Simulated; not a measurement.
TlCl (CsCl type), relaxed with r2SCAN. The symmetry is Pm-3m (No. 221, cubic); a = 3.839 Å in the conventional setting, 28.29 Å³ an atom. Tl is surrounded by 8 Cl at 3.32 Å; Cl is surrounded by 8 Tl at 3.32 Å.

The axes x, y and z are those of this cell:
```yaml
crystal:
  lattice:
    - [3.83883, 0.00000, 0.00000]
    - [0.00000, 3.83883, 0.00000]
    - [0.00000, 0.00000, 3.83883]
  atoms:
    - { symbol: Tl, position: [0.00000, 0.00000, 0.00000] }
    - { symbol: Cl, position: [0.50000, 0.50000, 0.50000] }
```

Unstrained: PBE gives a direct gap of 2.084 eV at X. r2SCAN gives a direct gap of 2.508 eV at X. The HSE06 gap is direct at X: 2.848 eV. Meshes: PBE 6×6×6, r2SCAN 6×6×6, HSE06 4×4×4. Strains are changes of length per length. After each strain the atoms were relaxed again with r2SCAN within the symmetry that the strain leaves, so tilts or polar shifts that break it weren't tested; points keep the names that they have in the unstrained zone. The values are computed, spin-unpolarised, and not measurements.

**Question.** Apply biaxial +0.83 % in x and y, z held. How far does the gap move, against the unstrained cell?

**Answer.** PBE: the gap goes from 2.084 to 2.086 eV (+0.002 eV); it turns from direct (X) to indirect (X → X [(0, 0, 1/2)]); least and direct gap lie within 0.04 eV, so its kind isn't settled. r2SCAN: the gap goes from 2.508 to 2.507 eV (-0.001 eV); it turns from direct (X) to indirect (X → X [(0, 0, 1/2)]); least and direct gap lie within 0.04 eV, so its kind isn't settled. HSE06: the gap goes from 2.848 to 2.856 eV (+0.008 eV); it turns from direct (X) to indirect (X → X [(0, 0, 1/2)]); least and direct gap lie within 0.04 eV, so its kind isn't settled. The r2SCAN energy rises by 0.8 meV an atom.

**Question.** One strain changed the r2SCAN stress by xx +1.23, yy +1.23, zz +1.23 GPa (compression positive) and the gap by -0.103 eV (PBE), -0.100 eV (r2SCAN), -0.125 eV (HSE06). Which kind of strain was it, and roughly how large?

**Answer.** Isotropic -1.31 % on every length. The pattern of the stress gives the kind; the size needs the stiffness, so it is an estimate.

**Question.** For epitaxial +5.29 % in the xy plane, how far does the free direction move, and what happens to the gap?

**Answer.** The normal strain at zero normal stress is -3.32 %, 0.63 of the in-plane strain with the sign turned. PBE: the gap goes from 2.084 to 1.887 eV (-0.197 eV); it turns from direct (X) to indirect (X → X [(0, 0, 1/2)]). r2SCAN: the gap goes from 2.508 to 2.293 eV (-0.215 eV); it turns from direct (X) to indirect (X → X [(0, 0, 1/2)]). HSE06: the gap goes from 2.848 to 2.666 eV (-0.182 eV); it turns from direct (X) to indirect (X → X [(0, 0, 1/2)]).

Spin-orbit coupling is left out; in compounds of Pb, Bi, Tl or Hg it can lower a gap by up to about 1 eV, split its edges or invert the bands.

The meshes of the hybrids are coarse, so their gaps aren't converged to the digits shown.

Wall times with 2 atoms in the input: PBE single point (3 runs), 0.63 to 1.1 s each on 4 threads; PBE band structure, 1.1 s on 2 threads; r2SCAN single point (4 runs), 1.2 to 1.9 s each on 2 to 4 threads; r2SCAN relaxation, 5.4 s on 2 threads; PBE relaxation, 6.6 s on 2 threads; HSE06 single point (4 runs), 11 to 20 s each on 2 to 4 threads. They ran on Arm Neoverse V1 or Intel Xeon Platinum 8488C (Sapphire Rapids). Launch command of the longest: `dft run input.yaml --threads 2 --pin off --max-ram 2211MiB --backend cpu --events-out ev --progress --plain --runs-dir out`. This isn't a like-for-like benchmark. The hosts were shared with other jobs. The program was a development build.
